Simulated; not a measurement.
GaN in the NiAs structure, relaxed with r2SCAN, was run in a PAW code under altered settings. All numbers are computed, without spin polarisation but where a row says otherwise.

```xyz
4
Lattice="2.9672 0.0000 0.0000 -1.4836 2.5697 0.0000 0.0000 0.0000 5.0329" Properties=species:S:1:pos:R:3 pbc="T T T"
Ga    0.0000    0.0000    0.0000
Ga    0.0000    0.0000    2.5165
N     0.0000    1.7131    1.2582
N     1.4836    0.8566    3.7747
```

The base run's other keys:
```yaml
kpoints:
  mp_grid: { grid: [6, 6, 4] }
hamiltonian:
  xc: pbesol
scf:
  occupations: { method: fixed }
  n_extra_bands: 5
```

It takes 6 iterations with 737 plane waves at 420 eV and 21 k points, and leaves a mean stress of +0.52 GPa. The gap over this mesh is 1.229 eV. It ran on 4 threads of Arm Neoverse N1 (shared host).

Outcomes, with energy and stress as changes against the base:
```
                           setting            outcome  ΔF (meV/atom)  Δ mean stress (GPa)  gap on the mesh (eV)  iterations  wall time
scf.occupations: fermi_dirac 0.001          converged            0.0                 0.00                 1.229           6     0.95 s
   scf.occupations: gaussian 0.001          converged            0.0                 0.00                 1.229           6     0.95 s
                basis.ecutwfc: 900          converged           -4.0                -0.03                 1.230           6      2.2 s
 scf.mixing.preconditioner: kerker          converged            0.0                 0.00                 1.229           7     0.97 s
   scf.mixing.preconditioner: none          converged            0.0                 0.00                 1.229           6     0.91 s
                basis.ecutwfc: 300  converged, warned           +202                -0.58                 1.205           7     0.79 s
 scf.occupations: fermi_dirac 0.05          converged            0.0                 0.00                 1.229           6     0.93 s
  scf.occupations: fermi_dirac 0.5          converged          -15.7                +1.71                 1.277           7     0.94 s
        scf.occupations: cold 0.05          converged            0.0                 0.00                 1.229           6     0.92 s
              scf.n_extra_bands: 1          converged            0.0                 0.00                 1.229           6     0.85 s
   kpoints.mp_grid.grid: [3, 3, 3]          converged           +135                -0.41                 1.190           6     0.62 s
        hamiltonian.dispersion: d4          converged           -262                -4.15                 1.229           6      1.1 s
                  basis.xc_grid: 1          converged            0.0                 0.00                 1.229           6      0.9 s
                basis.ecutwfc: 160  converged, warned         +18348               +70.58                  none           8     0.69 s
```
A dash marks a value that wasn't obtained or can't be compared. Stress is positive in compression. The base took 0.91 s.

- basis.ecutwfc: 300. 429 plane waves in place of 737. The free energy moves by +202 meV an atom, the mean stress by -0.58 GPa and the gap on the mesh by -0.024 eV (to 1.205). The basis is too small: these are errors of the cutoff. Warned: cutoff below recommended.
- kpoints.mp_grid.grid: [3, 3, 3]. The free energy moves by +135 meV an atom, the mean stress by -0.41 GPa (single components by up to 3.6) and the gap on the mesh by -0.039 eV (to 1.190). The mesh is too coarse.
- hamiltonian.dispersion: d4. The free energy moves by -262 meV an atom, the mean stress by -4.15 GPa and the gap on the mesh by 0.000 eV (to 1.229). A pairwise correction adds to energy, forces and stress and leaves the bands alone.
- basis.ecutwfc: 160. 161 plane waves in place of 737. The free energy moves by +18348 meV an atom, the mean stress by +70.58 GPa and the gap on the mesh by -2.971 eV (no gap is left). The basis is too small: these are errors of the cutoff. Warned: band overlap at count, cutoff below recommended, metallic iterate, unresolved pair at count.

Within 1 meV an atom, 0.1 GPa and 0.005 eV of the base stay: scf.occupations: fermi_dirac 0.001; scf.occupations: gaussian 0.001; scf.mixing.preconditioner: kerker; scf.mixing.preconditioner: none; scf.occupations: fermi_dirac 0.05; scf.occupations: cold 0.05; scf.n_extra_bands: 1; basis.xc_grid: 1.
